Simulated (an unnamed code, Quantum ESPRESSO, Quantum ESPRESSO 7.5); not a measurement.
# Li chain with a Cl atom bridging one bond: ballistic transmission

How well does the junction conduct in the ballistic limit? It is: Li chain with a Cl atom bridging one bond.

Method: plane-wave DFT, PBE, GBRV ultrasoft pseudopotentials (cross-check by the unnamed code with PAW datasets), in Quantum ESPRESSO 7.5.

## 1. The structure

The cell holds 11 atoms: 10 Li and 1 Cl. Its edges and angles: a = 7.500 Å, b = 7.500 Å, c = 29.700 Å, α = 90.0°, β = 90.0°, γ = 90.0°. Regions: left lead, 5 atoms (5 Li); channel, 1 atom (1 Cl); right lead, 5 atoms (5 Li). Vacuum lies along a and b. The structure is stacked along c, and the current runs across the ab planes.

This run has no spin polarisation although its electron count is odd. A spin-polarised state was not tried and may lie lower.

## 2. Ground state

One periodic cell holds a stretch of lead, the junction and more lead; the atoms stay as built.

Input file scf.in:

```
&control
  prefix = 'scf'
  outdir = './out'
  pseudo_dir = './pseudo'
  calculation = 'scf'
  tprnfor = .true.
/
&system
  ibrav = 0
  nat = 11
  ntyp = 2
  ecutwfc = 34
  ecutrho = 170
  occupations = 'smearing'
  smearing = 'mv'
  degauss = 0.01
/
&electrons
  conv_thr = 1e-07
  mixing_beta = 0.25
  electron_maxstep = 120
  mixing_mode = 'local-TF'
/
ATOMIC_SPECIES
  Li  6.9400  li_pbe_v1.4.uspp.F.UPF
  Cl  35.4500  cl_pbe_v1.4.uspp.F.UPF
CELL_PARAMETERS angstrom
  7.50000000000000 0.00000000000000 0.00000000000000
  0.00000000000000 7.50000000000000 0.00000000000000
  0.00000000000000 0.00000000000000 29.70000000000000
ATOMIC_POSITIONS crystal
  Li  0.500000000000 0.500000000000 0.000000000000
  Li  0.500000000000 0.500000000000 0.099326599327
  Li  0.500000000000 0.500000000000 0.198653198653
  Li  0.500000000000 0.500000000000 0.297979797980
  Li  0.500000000000 0.500000000000 0.397306397306
  Cl  0.714018751000 0.500000000000 0.450336700337
  Li  0.500000000000 0.500000000000 0.503367003367
  Li  0.500000000000 0.500000000000 0.602693602694
  Li  0.500000000000 0.500000000000 0.702020202020
  Li  0.500000000000 0.500000000000 0.801346801347
  Li  0.500000000000 0.500000000000 0.900673400673
K_POINTS automatic
  1 1 3 0 0 0
```

Command:

```console
$ OMP_NUM_THREADS=1 mpirun -n 2 pw.x -nk 1 -in scf.in > scf.out
```

Output:

```text
Program PWSCF v.7.5 starts
[citation notice left out]

     Parallel version (MPI & OpenMP), running on       2 processor cores
     Number of MPI processes:                 2
     Threads/MPI process:                     1

     MPI processes distributed on     1 nodes
[...]
Current dimensions of program PWSCF are:
     Max number of different atomic species (ntypx) = 10
     Max number of k-points (npk) =  40000
     Max angular momentum in pseudopotentials (lmaxx) =  4
     Message from routine setup:
     using ibrav=0 with symmetry is DISCOURAGED, use correct ibrav instead

     R & G space division:  proc/nbgrp/npool/nimage =       2
     Subspace diagonalization in iterative solution of the eigenvalue problem:
     a serial algorithm will be used

     Parallelization info
     --------------------
     sticks:   dense  smooth     PW     G-vecs:    dense   smooth      PW
     Min        1354    1088    276               211008   150956   19260
     Max        1355    1089    277               211029   150965   19269
     Sum        2709    2177    553               422037   301921   38529

     Using Slab Decomposition

     bravais-lattice index     =            0
     lattice parameter (alat)  =      14.1729  a.u.
     unit-cell volume          =   11273.9363 (a.u.)^3
     number of atoms/cell      =           11
     number of atomic types    =            2
     number of electrons       =        37.00
     number of Kohn-Sham states=           23
     kinetic-energy cutoff     =      34.0000  Ry
     charge density cutoff     =     170.0000  Ry
     scf convergence threshold =      1.0E-07
     mixing beta               =       0.2500
     number of iterations used =            8  local-TF  mixing
     Exchange-correlation=  SLA  PW   PBX  PBC
                           (   1   4   3   4   0   0   0)

     celldm(1)=  14.172946  celldm(2)=   0.000000  celldm(3)=   0.000000
     celldm(4)=   0.000000  celldm(5)=   0.000000  celldm(6)=   0.000000

     crystal axes: (cart. coord. in units of alat)
               a(1) = (   1.000000   0.000000   0.000000 )
               a(2) = (   0.000000   1.000000   0.000000 )
               a(3) = (   0.000000   0.000000   3.960000 )

     reciprocal axes: (cart. coord. in units 2 pi/alat)
               b(1) = (  1.000000  0.000000  0.000000 )
               b(2) = (  0.000000  1.000000  0.000000 )
               b(3) = (  0.000000  0.000000  0.252525 )

     PseudoPot. # 1 for Li read from file:
     ./pseudo/li_pbe_v1.4.uspp.F.UPF
     Pseudo is Ultrasoft, Zval =  3.0
     Generated by new atomic code, or converted to UPF format
     Using radial grid of  751 points,  5 beta functions with:
                l(1) =   0
                l(2) =   0
                l(3) =   0
                l(4) =   1
                l(5) =   1
     Q(r) pseudized with 10 coefficients,  rinner =    1.150   1.150   1.150

     PseudoPot. # 2 for Cl read from file:
     ./pseudo/cl_pbe_v1.4.uspp.F.UPF
     Pseudo is Ultrasoft + core correction, Zval =  7.0
     Generated by new atomic code, or converted to UPF format
     Using radial grid of  909 points,  6 beta functions with:
                l(1) =   0
                l(2) =   0
                l(3) =   1
                l(4) =   1
                l(5) =   2
                l(6) =   2
     Q(r) pseudized with  8 coefficients,  rinner =    1.300   1.300   1.300
                                                       1.300   1.300

     atomic species   valence    mass     pseudopotential
     Li                3.00     6.94000     Li( 1.00)
     Cl                7.00    35.45000     Cl( 1.00)

      2 Sym. Ops. (no inversion) found

   Cartesian axes

     site n.     atom                  positions (alat units)
         1        Li     tau(   1) = (   0.5000000   0.5000000   0.0000000  )
         2        Li     tau(   2) = (   0.5000000   0.5000000   0.3933333  )
         3        Li     tau(   3) = (   0.5000000   0.5000000   0.7866667  )
         4        Li     tau(   4) = (   0.5000000   0.5000000   1.1800000  )
         5        Li     tau(   5) = (   0.5000000   0.5000000   1.5733333  )
         6        Cl     tau(   6) = (   0.7140188   0.5000000   1.7833333  )
         7        Li     tau(   7) = (   0.5000000   0.5000000   1.9933333  )
         8        Li     tau(   8) = (   0.5000000   0.5000000   2.3866667  )
         9        Li     tau(   9) = (   0.5000000   0.5000000   2.7800000  )
        10        Li     tau(  10) = (   0.5000000   0.5000000   3.1733333  )
        11        Li     tau(  11) = (   0.5000000   0.5000000   3.5666667  )

     number of k points=     2  Marzari-Vanderbilt smearing, width (Ry)=  0.0100
                       cart. coord. in units 2pi/alat
        k(    1) = (   0.0000000   0.0000000   0.0000000), wk =   0.6666667
        k(    2) = (   0.0000000   0.0000000   0.0841751), wk =   1.3333333

     Dense  grid:   422037 G-vectors     FFT dimensions: (  60,  60, 240)

     Smooth grid:   301921 G-vectors     FFT dimensions: (  54,  54, 216)

     Estimated max dynamical RAM per process >     867.12 MB

     Estimated total dynamical RAM >       1.69 GB

     Initial potential from superposition of free atoms

     starting charge      32.4926, renormalised to      37.0000

     negative rho (up, down):  1.777E-02 0.000E+00
     Starting wfcs are   54 randomized atomic wfcs

     total cpu time spent up to now is        2.4 secs

     per-process dynamical memory:   137.7 Mb

     Self-consistent Calculation

     iteration #  1     ecut=    34.00 Ry     beta= 0.25
     Davidson diagonalization with overlap
     ethr =  1.00E-02,  avg # of iterations =  2.0

     negative rho (up, down):  9.856E-02 0.000E+00

     total cpu time spent up to now is        6.4 secs

     total energy              =    -180.97001561 Ry
     estimated scf accuracy    <      63.97498183 Ry

     iteration #  2     ecut=    34.00 Ry     beta= 0.25
[...]
negative rho (up, down):  3.353E+00 0.000E+00

[...]
total energy              =    -162.14729201 Ry
     estimated scf accuracy    <      60.59974791 Ry

     iteration #  3     ecut=    34.00 Ry     beta= 0.25
[...]
c_bands:  1 eigenvalues not converged
[...]
negative rho (up, down):  8.181E-01 0.000E+00

[...]
total energy              =    -167.87733470 Ry
     estimated scf accuracy    <      98.47324197 Ry

     iteration #  4     ecut=    34.00 Ry     beta= 0.25
[...]
negative rho (up, down):  2.975E-01 0.000E+00

[...]
total energy              =    -177.61035360 Ry
     estimated scf accuracy    <       2.85671010 Ry

     iteration #  5     ecut=    34.00 Ry     beta= 0.25
[...]
negative rho (up, down):  2.771E-01 0.000E+00

[...]
total energy              =    -178.26382384 Ry
     estimated scf accuracy    <       8.74558186 Ry

     iteration #  6     ecut=    34.00 Ry     beta= 0.25
[...]
negative rho (up, down):  1.882E-01 0.000E+00

[...]
total energy              =    -176.98363098 Ry
     estimated scf accuracy    <       9.11915644 Ry

     iteration #  7     ecut=    34.00 Ry     beta= 0.25
[...]
negative rho (up, down):  1.882E-01 0.000E+00

[...]
total energy              =    -177.65311984 Ry
     estimated scf accuracy    <       1.01034998 Ry

     iteration #  8     ecut=    34.00 Ry     beta= 0.25
[...]
negative rho (up, down):  1.851E-01 0.000E+00

[...]
total energy              =    -177.68367400 Ry
     estimated scf accuracy    <       0.97277961 Ry

     iteration #  9     ecut=    34.00 Ry     beta= 0.25
[...]
negative rho (up, down):  1.513E-01 0.000E+00

[...]
total energy              =    -177.68382017 Ry
     estimated scf accuracy    <       0.74772986 Ry

     iteration # 10     ecut=    34.00 Ry     beta= 0.25
[...]
negative rho (up, down):  5.846E-02 0.000E+00

[...]
total energy              =    -177.54136806 Ry
     estimated scf accuracy    <       0.68510948 Ry

     iteration # 11     ecut=    34.00 Ry     beta= 0.25
[...]
negative rho (up, down):  4.407E-02 0.000E+00

[...]
total energy              =    -177.57974213 Ry
     estimated scf accuracy    <       0.37388165 Ry

     iteration # 12     ecut=    34.00 Ry     beta= 0.25
[...]
negative rho (up, down):  2.066E-02 0.000E+00

[...]
total energy              =    -177.54359441 Ry
     estimated scf accuracy    <       0.28104469 Ry

     iteration # 13     ecut=    34.00 Ry     beta= 0.25
[...]
negative rho (up, down):  2.649E-02 0.000E+00

[...]
total energy              =    -177.56222646 Ry
     estimated scf accuracy    <       0.06403346 Ry

     iteration # 14     ecut=    34.00 Ry     beta= 0.25
[...]
negative rho (up, down):  2.530E-02 0.000E+00

[...]
total energy              =    -177.56712743 Ry
     estimated scf accuracy    <       0.04962789 Ry

[...]
iteration # 28     ecut=    34.00 Ry     beta= 0.25
[...]
negative rho (up, down):  1.500E-02 0.000E+00

[...]
total energy              =    -177.56106732 Ry
     estimated scf accuracy    <       0.00001178 Ry

     iteration # 29     ecut=    34.00 Ry     beta= 0.25
[...]
negative rho (up, down):  1.502E-02 0.000E+00

[...]
total energy              =    -177.56107407 Ry
     estimated scf accuracy    <       0.00000672 Ry

     iteration # 30     ecut=    34.00 Ry     beta= 0.25
[...]
negative rho (up, down):  1.503E-02 0.000E+00

[...]
total energy              =    -177.56107537 Ry
     estimated scf accuracy    <       0.00000400 Ry

     iteration # 31     ecut=    34.00 Ry     beta= 0.25
[...]
negative rho (up, down):  1.504E-02 0.000E+00

[...]
total energy              =    -177.56107552 Ry
     estimated scf accuracy    <       0.00000373 Ry

     iteration # 32     ecut=    34.00 Ry     beta= 0.25
[...]
negative rho (up, down):  1.504E-02 0.000E+00

[...]
total energy              =    -177.56107625 Ry
     estimated scf accuracy    <       0.00000041 Ry

     iteration # 33     ecut=    34.00 Ry     beta= 0.25
[...]
negative rho (up, down):  1.503E-02 0.000E+00

[...]
total energy              =    -177.56107645 Ry
     estimated scf accuracy    <       0.00000026 Ry

     iteration # 34     ecut=    34.00 Ry     beta= 0.25
[...]
negative rho (up, down):  1.502E-02 0.000E+00

[...]
total energy              =    -177.56107648 Ry
     estimated scf accuracy    <       0.00000012 Ry

     iteration # 35     ecut=    34.00 Ry     beta= 0.25
[...]
negative rho (up, down):  1.503E-02 0.000E+00

[...]
End of self-consistent calculation

          k = 0.0000 0.0000 0.0000 ( 37689 PWs)   bands (ev):

   -50.7880 -50.7878 -50.6874 -50.6833 -50.6679 -50.6654 -50.5969 -50.5967
   -50.4611 -50.4610 -18.3138  -6.9532  -6.8933  -6.3671  -3.4395  -3.3263
    -3.1891  -2.9160  -2.7387  -2.3119  -2.1033  -1.6336  -1.4492

          k = 0.0000 0.0000 0.0842 ( 37768 PWs)   bands (ev):

   -50.7880 -50.7878 -50.6875 -50.6833 -50.6679 -50.6655 -50.5969 -50.5967
   -50.4611 -50.4610 -18.3138  -6.9532  -6.8933  -6.3671  -3.4367  -3.3386
    -3.1621  -2.9672  -2.6687  -2.4027  -2.0012  -1.7283  -1.3934

     the Fermi energy is    -2.6831 ev

!    total energy              =    -177.56107647 Ry
     estimated scf accuracy    <       0.00000005 Ry
     smearing contrib. (-TS)   =      -0.00089346 Ry
     internal energy E=F+TS    =    -177.56018301 Ry

     The total energy is F=E-TS. E is the sum of the following terms:
     one-electron contribution =    -213.71911915 Ry
     hartree contribution      =      90.76982470 Ry
     xc contribution           =     -42.27563819 Ry
     ewald contribution        =     -12.33525037 Ry

     convergence has been achieved in  35 iterations

     negative rho (up, down):  1.503E-02 0.000E+00

     Forces acting on atoms (cartesian axes, Ry/au):

     atom    1 type  1   force =    -0.00001558    0.00000000    0.00038312
     atom    2 type  1   force =     0.00003305    0.00000000   -0.00033751
     atom    3 type  1   force =    -0.00028893    0.00000000    0.00048211
     atom    4 type  1   force =    -0.00127023    0.00000000   -0.00126071
     atom    5 type  1   force =     0.01616142    0.00000000    0.00362326
     atom    6 type  2   force =    -0.02917070    0.00000000   -0.00002371
     atom    7 type  1   force =     0.01612307    0.00000000   -0.00361869
     atom    8 type  1   force =    -0.00127595    0.00000000    0.00125425
     atom    9 type  1   force =    -0.00030021    0.00000000   -0.00049484
     atom   10 type  1   force =     0.00001920    0.00000000    0.00034444
     atom   11 type  1   force =    -0.00001514    0.00000000   -0.00035171

     Total force =     0.037495     Total SCF correction =     0.000195

[...]
=------------------------------------------------------------------------------=
   JOB DONE.
=------------------------------------------------------------------------------=
```

It took 2.4 min on 2 MPI ranks of Arm Neoverse V2, shared host; peak memory 1.7 GiB; 4.7 min of CPU time.

Read from the output:

```
free energy  : -2415.8415 eV
Fermi energy : -2.683 eV
```

The program's own clock; routines nest. Time by routine:

```csv
routine,wall time (s),calls
PWSCF,142,1
electrons,138.1,1
c_bands,45.39,35
cegterg,43.82,70
h_psi,35.66,304
sum_band,35.23,35
fftw,32.52,9910
vloc_psi,29.2,304
mix_rho,26.98,35
newd,25.94,36
ffts,16.38,3445
v_of_rho,4.98,36
calbec,4.45,382
add_vuspsi,3.21,304
```

The run needed 35 iterations to bring the estimated error under 1e-07 Ry; the largest force on any atom, held or free, is 0.75 eV/Å.

[end of part 1 of 4]

[Logs are printed without paths, hosts, clocks, repeated set-up lines and the standing remarks that a program may print on its own settings, such as how far it seeks lower states.]

[Hosts, paths, dates, database ids (printed as entryN), source tags and the programs' standing remarks are cut or masked in the printed files.]

[Maps of the electrostatic potential energy from the unnamed code leave out the sawtooth potential of an applied field or a dipole correction, so their vacuum need not be flat; planar profiles and work functions include it.]
